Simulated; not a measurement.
Level of theory: DFT PBE, scalar-relativistic, plane waves, PAW, and for the lanthanide a 4f-in-core norm-conserving potential. All cells share a 660 eV cutoff and Γ-centred k meshes spaced at most about 0.3 Å⁻¹ (about 0.25 or finer for metals, 2π included). No spin polarisation in the final relaxations.

Temperature and zero-point effects are left out. All come from trial cells, and lower structures may exist.

Question: Which of these relaxed structures of Ba3PrBr is the lowest in energy?
A.

```cif
data_structure
_symmetry_space_group_name_H-M 'P6/mmm'
_symmetry_Int_Tables_number 191
_cell_length_a 8.4332
_cell_length_b 8.4332
_cell_length_c 5.6789
_cell_angle_alpha 90.000
_cell_angle_beta 90.000
_cell_angle_gamma 120.000
_cell_volume 349.77
loop_
_atom_site_label
_atom_site_type_symbol
_atom_site_symmetry_multiplicity
_atom_site_Wyckoff_symbol
_atom_site_fract_x
_atom_site_fract_y
_atom_site_fract_z
_atom_site_occupancy
Ba1 Ba 3 f 0.50000 0.00000 0.00000 1
Pr1 Pr 1 a 0.00000 0.00000 0.00000 1
Br1 Br 1 b 0.00000 0.00000 0.50000 1
```

B.

```cif
data_structure
_symmetry_space_group_name_H-M 'Pm-3m'
_symmetry_Int_Tables_number 221
_cell_length_a 6.4623
_cell_length_b 6.4623
_cell_length_c 6.4623
_cell_angle_alpha 90.000
_cell_angle_beta 90.000
_cell_angle_gamma 90.000
_cell_volume 269.87
loop_
_atom_site_label
_atom_site_type_symbol
_atom_site_symmetry_multiplicity
_atom_site_Wyckoff_symbol
_atom_site_fract_x
_atom_site_fract_y
_atom_site_fract_z
_atom_site_occupancy
Ba1 Ba 3 d 0.50000 0.00000 0.00000 1
Pr1 Pr 1 a 0.00000 0.00000 0.00000 1
Br1 Br 1 b 0.50000 0.50000 0.50000 1
```

C.

```cif
data_structure
_symmetry_space_group_name_H-M 'Pm-3m'
_symmetry_Int_Tables_number 221
_cell_length_a 6.3434
_cell_length_b 6.3434
_cell_length_c 6.3434
_cell_angle_alpha 90.000
_cell_angle_beta 90.000
_cell_angle_gamma 90.000
_cell_volume 255.24
loop_
_atom_site_label
_atom_site_type_symbol
_atom_site_symmetry_multiplicity
_atom_site_Wyckoff_symbol
_atom_site_fract_x
_atom_site_fract_y
_atom_site_fract_z
_atom_site_occupancy
Ba1 Ba 3 c 0.50000 0.50000 0.00000 1
Pr1 Pr 1 a 0.00000 0.00000 0.00000 1
Br1 Br 1 b 0.50000 0.50000 0.50000 1
```

Answer: C. It has the antiperovskite type, space group Pm-3m (No. 221); the next, A, with space group P6/mmm (No. 191), lies 0.36 eV/atom higher. Counting Ba or Pr atoms around Br (for each partner element, those within 1.25 times its shortest distance or 1.15 times the sum of covalent radii, where it is the nearest in units of that sum or under 1.3), the lowest has Br 6 and the next has Br 2.

Cells relaxed within their symmetry can be saddle points. Some structure types and database cells were kept out of the candidates from the start, so a known form may be missing.

The lanthanide is trivalent by construction, without f bands, f moments or other valences.

Cost: 3 of the runs behind this (PBE cell relaxation; inputs of 5 atoms) took 54 s to 2.7 min of wall time each, on one thread of Arm Neoverse V2. Launch command: `dft run input.yaml --threads 1 --pin off --max-ram 2560MiB --backend cpu --events-out ev --progress --plain --runs-dir out`. The hosts were shared, and the program was a development build.
